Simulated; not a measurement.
Theory: DFT PBE, scalar-relativistic, plane waves, PAW. Cutoff 420 eV, Γ-centred meshes of about 0.25 Å⁻¹ or finer for metals and 0.3 Å⁻¹ for insulators (2π included), Gaussian smearing. No spin polarisation.

Temperature and zero-point effects are left out.

Two forms of MgZrH4 were relaxed alike.

1.

```
Mg Zr H
1.0
     2.85486   -2.90809    0.00000
     2.85486    2.90809    0.00000
     0.00000    0.00000    3.45472
Mg Zr H
1 1 4
Cartesian
  2.8549 0.0000 0.0000
  0.0000 0.0000 1.7274
  0.9970 0.0000 0.0000
  4.7127 0.0000 0.0000
  1.4274 -1.4540 1.7274
  1.4274 1.4540 1.7274
```

2.

```
Mg Zr H
1.0
     3.30579    0.00000    0.00000
     0.00000    3.30579    0.00000
     0.00000    0.00000    4.90769
Mg Zr H
1 1 4
Direct
  0.00000 0.00000 0.00000
  0.50000 0.50000 0.50000
  0.50000 0.00000 0.24775
  0.50000 0.00000 0.75225
  0.00000 0.50000 0.24775
  0.00000 0.50000 0.75225
```

Question: Which would you expect to be lower, and how large is the difference?

Answer: Cell 2 is lower, by 149 meV/atom. Cell 1 has space group Cmmm (No. 65), 9.6 Å³/atom and no gap on its mesh; cell 2 has space group P4/mmm (No. 123), 8.9 Å³/atom and no gap. Counting H atoms around Mg and Zr (those within 1.25 times the shortest such distance or 1.15 times the sum of covalent radii), cell 1 has Mg 2, Zr 8 and cell 2 has Mg 8, Zr 8. The denser one is the lower, and pressure would at first widen the difference. In cell 1, Mg is surrounded by 2 H at 1.86 Å, 8 H at 2.67 Å, 4 H at 3.07 Å and 8 Zr at 3.34–3.38 Å; around Zr lie 8 H at 1.99–2.04 Å and 8 Mg at 3.34–3.38 Å; H on a site of symmetry 2mm is surrounded by 1 Mg at 1.86 Å, 1 H at 1.99 Å, 2 Zr at 1.99 Å and 4 H at 2.30 Å; 1 more site not described. In cell 2, around Mg lie 8 H at 2.05 Å, 4 Mg at 3.31 Å and 8 Zr at 3.39 Å; Zr is surrounded by 8 H at 2.07 Å, 4 Zr at 3.31 Å and 8 Mg at 3.39 Å; H is surrounded by 2 Mg at 2.05 Å, 2 Zr at 2.07 Å and 6 H at 2.34–2.48 Å. Both come from trial cells of a structure search.

With hydrogen, zero-point motion can shift such differences by 10 meV/atom or more. Trial moments fell under 0.15 μB along the way in Cmmm and P4/mmm; another start might hold them. With atoms moved at random, cell 2 came back. Cell 1 had no clear such test and can be a saddle point.

Wall time of the runs, where recorded: PBE single point (2 runs, 6 atoms), 3.2 to 3.5 s each on one thread; PBE cell relaxation (2 runs, 6 atoms), 16 to 21 s each on one thread; PBE phonon run, 98 s on 3 threads. They ran on Intel Xeon 6975P-C (Granite Rapids). Launch command of the longest: `dft run input.yaml --threads 3 --pin off --max-ram 7680MiB --backend cpu --events-out ev --progress --plain --runs-dir out`. Each time covers all that its run computed. The hosts were shared with other jobs. The program was a development build.
